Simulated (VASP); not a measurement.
Write the native input for VASP 6.6.1 that does the following.

```yaml
Task: single point
Functional: PBE
Dispersion: D3(BJ)
Potentials_or_basis: VASP PAW PBE potentials, release 64 (W_sv, S)
Cutoff: 520 eV
k_mesh: 12 × 12 × 1
Occupations: gaussian, width 0.1 eV
Spin: no spin polarisation
Dipole_correction: yes
Further_INCAR_settings: ALGO = Fast; EDIFF = 1e-06; NBANDS = 35
```

The structure of WS2 lies in POSCAR:

```
WS2
1.0
    3.1682885381      0.0000000000      0.0000000000
   -1.5841442690      2.7438183605      0.0000000000
    0.0000000000      0.0000000000     23.8721544203
W S
2 4
Direct
    0.0000000000      0.0000000000      0.2552362262
    0.1666666667      0.6666666667      0.5369903189
    0.3333333333      0.6666666667      0.3219683098
    0.6666666667      0.3333333333      0.1885041426
    0.5000000000      1.3333333333      0.6037224025
    0.8333333333      1.0000000000      0.4702582353
```

The cell was built by a generator and needn't be a form met in nature.

The cell isn't the ideal one: upper layer slid by (3/6, 2/6) of the cell.

These files were run (other wordings do the same):

INCAR

```
PREC = Accurate
ENCUT = 520
EDIFF = 1E-6
ISMEAR = 0
SIGMA = 0.1
LREAL = F
LASPH = T
NELM = 100
ALGO = Fast
ISIF = 2
LWAVE = F
LCHARG = F
LDIPOL = T
IDIPOL = 3
DIPOL = 0.5 0.5 0.396
GGA = PE
IVDW = 12
NBANDS = 35
```

KPOINTS

```
Automatic mesh
0
Gamma
  12 12 1
```

Potentials or basis: VASP PAW PBE potentials, release 64 (W_sv, S).

The run is started by

```console
$ cat potpaw_PBE.64/W_sv/POTCAR potpaw_PBE.64/S/POTCAR > POTCAR
$ mpirun -np 1 vasp_std > vasp.out
```

Results of the run:

| Item | Value |
| --- | --- |
| Largest force | 0.129 eV/Å |
| Band gap on the k mesh | none (metal or under the smearing width) |
| Dispersion energy per atom | -0.347 eV |

Wall time 8.7 min on 1 thread of Intel(R) Xeon(R) Platinum 8559C (Emerald Rapids), with other jobs on the host, peak memory 0.6 GiB.
